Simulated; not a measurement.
CGeFF (chair-type functionalised monolayer) was relaxed with 5 functionals, cell and atoms free, the symmetry of the start kept (meshes: PBE 12×12×1, r2SCAN 12×12×1, PBEsol 12×12×1, LDA 12×12×1, HSE06 6×6×1). Simulation only: spin-unpolarised, and no claim that this is the phase found in nature.

The PBE result:
```yaml
crystal:
  lattice:
    - [3.34230, 0.00000, 0.00000]
    - [-1.67115, 2.89452, 0.00000]
    - [0.00000, 0.00000, 30.66227]
  atoms:
    - { symbol: C, position: [0.33333, 0.66667, 0.33528] }
    - { symbol: Ge, position: [0.66667, 0.33333, 0.31591] }
    - { symbol: F, position: [0.33333, 0.66667, 0.38141] }
    - { symbol: F, position: [0.66667, 0.33333, 0.25917] }
```
Periodic in the plane only; c spans the vacuum.

In-plane lattice: a = 3.342 Å, b = 3.342 Å, γ = 120.0°; thickness between the outer nuclei 3.75 Å. C is surrounded by 1 F at 1.41 Å; Ge is surrounded by 1 F at 1.74 Å; F is surrounded by 1 C at 1.41 Å; F is surrounded by 1 Ge at 1.74 Å.

(1) How does the cell change with LDA?

(2) What lattice does r2SCAN give?

(3) Held at the r2SCAN cell, what mean stress do LDA and PBE find, and does its sign point to their own minimum?

Results:

(1) a = 3.265 Å; the area differs by -4.6 % from PBE's. Around C lie 1 F at 1.39 Å; around Ge lie 1 F at 1.71 Å; around F lie 1 C at 1.39 Å (further sites aren't listed).

(2) a = 3.297 Å; the area differs by -2.7 % from PBE's. Around C lie 1 F at 1.41 Å; around Ge lie 1 F at 1.72 Å; around F lie 1 C at 1.41 Å (further sites aren't listed).

(3) Yes. LDA -1.24 N/m, and its relaxed area is -2.0 % from r2SCAN's; PBE +1.80 N/m, and its relaxed area is +2.7 % from r2SCAN's. Compression counts positive, so a positive stress asks for a larger cell.

Wall time of the runs with 4 atoms in the input: LDA single point, 2.7 s; PBE band structure, 3.3 s; LDA relaxation, 13 s; PBEsol relaxation, 14 s; PBE relaxation, 17 s; r2SCAN relaxation, 19 s; HSE06 relaxation, 3 min. They ran on 4 threads of Intel Xeon 6975P-C (Granite Rapids). Launch command: `dft run input.yaml --threads 4 --pin off --max-ram 5529MiB --backend cpu --events-out ev --progress --plain --runs-dir out`. This isn't a like-for-like benchmark. The hosts were shared, so the times are rough. The program was a development build.
